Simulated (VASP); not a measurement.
A run of VASP 6.6.1 is set up as follows.

INCAR

```
SYSTEM = MoS2
PREC = Accurate
ENCUT = 520
EDIFF = 1E-7
ISMEAR = -1
SIGMA = 0.05
LREAL = .FALSE.
LASPH = .TRUE.
NELM = 100
ALGO = Fast
ISIF = 2
LWAVE = .FALSE.
LCHARG = .FALSE.
GGA = PE
IBRION = 2
NSW = 40
EDIFFG = -0.01
KPAR = 4
```

The input KPOINTS:

```
regular mesh
0
G
  12 12 1
  0 0 0
```

POSCAR

```
MoS2
1.0
    3.1916000000      0.0000000000      0.0000000000
   -1.5958000000      2.7273356990      0.0000000000
    0.0000000000      0.0000000000     20.0000000000
Mo S
1 2
Direct
    0.3333333333      0.6666666667      0.5000000000
    0.6666666667      0.3333333333      0.5782500000
    0.6666666667      0.3333333333      0.4217500000
```

Potentials or basis: VASP PAW PBE potentials, release 64 (Mo_sv, S).

Run with:

```bash
$ cat potpaw_PBE.64/Mo_sv/POTCAR potpaw_PBE.64/S/POTCAR > POTCAR
$ mpirun -np 4 vasp_std > vasp.out
```

**Question.** What does it give for the energy gained by relaxing?

**Answer.** 0.1 meV/atom.

**Question.** What does it give for the band gap on the k mesh?

**Answer.** 1.73 eV, direct.

Step by step:
| step | energy change (eV) | largest force (eV/Å) | pressure (GPa) |
| --- | --- | --- | --- |
| 1 | 0.0000 | 0.0852 | 0.29 |
| 2 | -0.0002 | 0.0397 | 0.24 |
| 3 | -0.0002 | 0.0111 | 0.25 |
| 4 | -0.0002 | 0.0107 | 0.25 |
| 5 | -0.0002 | 0.0016 | 0.24 |

The PBE relaxation behind this (3 atoms in its input) needed 75 s of wall time on 4 MPI ranks of AMD EPYC 9R45 (Zen 5). The host was shared with other jobs.
